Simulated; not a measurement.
System: TlCl (CsCl type), 2 atoms in the cell.

```
Tl Cl
1.0
     3.90000    0.00000    0.00000
     0.00000    3.90000    0.00000
     0.00000    0.00000    3.90000
Tl Cl
1 1
Direct
  0.00000 0.00000 0.00000
  0.50000 0.50000 0.50000
```

Code and potentials: all-electron LAPW, inner shells by Dirac's equation. Settings: k-mesh 6×6×6 Γ-centred; Fermi–Dirac smearing of 0.02 eV; no spin polarisation; no spin–orbit coupling.

Plain PBE gives:

```json
{"Pressure": "0.01 GPa", "Gap on the mesh": "2.20 eV"}
```

Task: What changes under r²SCAN?

Result: The pressure goes down by 1.19 GPa to -1.18 GPa; the gap increases by 0.42 eV to 2.62 eV.

A gap read on the mesh is an upper bound of this method's gap, since the mesh can miss a band edge. Spin–orbit coupling is left out; with heavy elements it can shift the gap and split levels by tenths of an eV. Semilocal functionals give gaps that mostly lie well below measured ones.
